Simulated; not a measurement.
**BaF2 (Fm-3m, relaxed from a CdCl2 start): other levels of theory at one geometry**

The task here is to estimate one member of a computed series from the others.

Computed with an electronic-structure code (DFT at several levels, plane waves, PAW, unless a step's input says otherwise).

2 further runs of the same task are left out: 2 that didn't finish.

**The system as given**

The structure is cubic, space group Fm-3m (No. 225). The conventional cell has a = 6.247 Å, b = 6.247 Å, c = 6.247 Å, α = 90.00°, β = 90.00°, γ = 90.00°. Ba (site symmetry m-3m) has 8 F at 2.70 to 2.71 Å as nearest neighbours. F (site symmetry -43m) is surrounded by 4 Ba at 2.70 to 2.71 Å.

As a file:

```
Ba F
1.0
     2.20786    1.27471    3.60875
    -2.20786    1.27471    3.60875
     0.00000   -2.54942    3.60875
Ba F
1 2
Direct
  0.00000 0.00000 0.00000
  0.24993 0.24993 0.24993
  0.75007 0.75007 0.75007
```

This cell comes from an earlier session at PBE: 20.313 Å³/atom at -0.01 GPa, on a 10×10×10 mesh, gap on the mesh 6.73 eV.

Levels to run: PBE+SOC; r²SCAN; PBEsol; LDA; HSE06. Hardware: 2 threads of Arm Neoverse V2, shared host.

Set-up of the first run:

Contents of input.yaml:

```yaml
crystal:
  lattice:
    - [2.2078604056, 1.2747087995, 3.6087532704]
    - [-2.2078604056, 1.2747087995, 3.6087532704]
    - [0.0, -2.5494175991, 3.6087532704]
  atoms:
    - { symbol: Ba, position: [0.0, 0.0, 0.0] }
    - { symbol: F, position: [0.2499266822, 0.2499266822, 0.2499266822] }
    - { symbol: F, position: [0.7500733178, 0.7500733178, 0.7500733178] }
basis:
  ecutwfc: 420
  ecutrho_ratio: 4
kpoints:
  mp_grid: { grid: [10, 10, 10] }
hamiltonian:
  xc: pbe
scf:
  occupations: { method: gaussian, width: 0.05 }
output:
  forces: true
  stress: true
  eigenvalues: true
  populations: true
  dos: { projected: true, de: 0.02 }
  write_density: true
  write_potential: true
  elf: true
  volumetric_format: npy
magnetization:
  noncollinear: true
  spin_orbit: true
```

The run is started by

```sh
$ dft run input.yaml --threads 2 --pin off --max-ram 2662MiB --backend cpu --events-out ev --progress --plain --runs-dir out
```

Steps of the session up to this table: PBE+SOC; r²SCAN; PBEsol; LDA; HSE06.

One of the session's tables, all rows but one given; the rest of the session is left out.

| level | gap on the mesh (eV) | pressure (GPa) |
| --- | --- | --- |
| PBE | 6.73 | 0.0 |
| LDA | 6.36 | -5.6 |
| PBEsol | 6.61 | -2.9 |
| PBE+SOC | ? | ? |
| r²SCAN | 7.31 | -1.4 |
| HSE06 | 8.67 | -1.0 |

Estimate the missing values for PBE+SOC.

As computed: gap on the mesh (eV): 6.72; pressure (GPa): 0.0. In the column «gap on the mesh (eV)» it lies between PBEsol (6.61) and PBE (6.73).

The pressure runs from -5.6 GPa (LDA) to 0.0 GPa (PBE); a negative pressure means that level wants a smaller cell, a positive one a larger cell. The gap is widest with HSE06 (8.67 eV) and narrowest with LDA (6.36 eV). Total energies of different levels have different zeros and can't be compared.

Limits of these values: Warnings in the runs' records: stress scf threshold loose, stress exchange threshold loose.

Wall times with 3 atoms in the input: LDA single point, 3.6 s; PBEsol single point, 3.8 s; r2SCAN single point, 10 s; PBE single point, 19 s; PBE single point with spin-orbit coupling, 33 s; HSE06 single point, 37 s. They ran on 2 threads of Arm Neoverse V2. Each time covers all that its run computed. The machines were shared, so the times are rough. The program was a development build.
